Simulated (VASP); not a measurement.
The system is RhO2.

```
Rh O
1.0
     0.00000    2.39676    2.39676
     2.39676    0.00000    2.39676
     2.39676    2.39676    0.00000
Rh O
1 2
Direct
  0.00000 0.00000 0.00000
  0.25000 0.25000 0.25000
  0.75000 0.75000 0.75000
```

The cell comes from a database or a generator and needn't be the stable form of this composition.

```yaml
Program: VASP 6.6.1
Task: relaxation of cell and atoms
Functional: PBE
Potentials_or_basis: VASP PAW PBE potentials, release 64 (Rh_pv, O)
Cutoff: 600 eV
k_mesh: 10 × 10 × 10
Occupations: fermi-dirac, width 0.05 eV
Spin: no spin polarisation
```

At the start: pressure 21.3 GPa; volume 9.18 Å³/atom.

How do energy, volume and symmetry change on relaxing?

Over 4 steps the energy falls by 42.3 meV/atom and the volume is 9.86 Å³/atom (+7.4 %); space group Fm-3m (No. 225, to 0.05 Å).

Step by step:
```csv
step,energy change (eV),largest force (eV/Å),pressure (GPa),volume (Å³)
1,0.0000,0.0000,21.30,27.54
2,0.0834,0.0000,-19.65,32.69
3,-0.1267,0.0000,-0.42,29.63
4,-0.1268,0.0000,-0.05,29.59
```

Final structure:
```
Rh O
1.0
     0.00000    2.45486    2.45486
     2.45486    0.00000    2.45486
     2.45486    2.45486    0.00000
Rh O
1 2
Direct
  0.00000 0.00000 0.00000
  0.25000 0.25000 0.25000
  0.75000 0.75000 0.75000
```

Caveat: an odd number of electrons without spin polarisation forces a metal; a magnetic or distorted state may lie lower.

The PBE cell relaxation behind this (3 atoms in its input) took 50 s (wall time) on one MPI rank of Intel Xeon 6975P-C (Granite Rapids). The command was `mpirun -np 1 vasp_std > vasp.out`. The host was shared with other jobs.
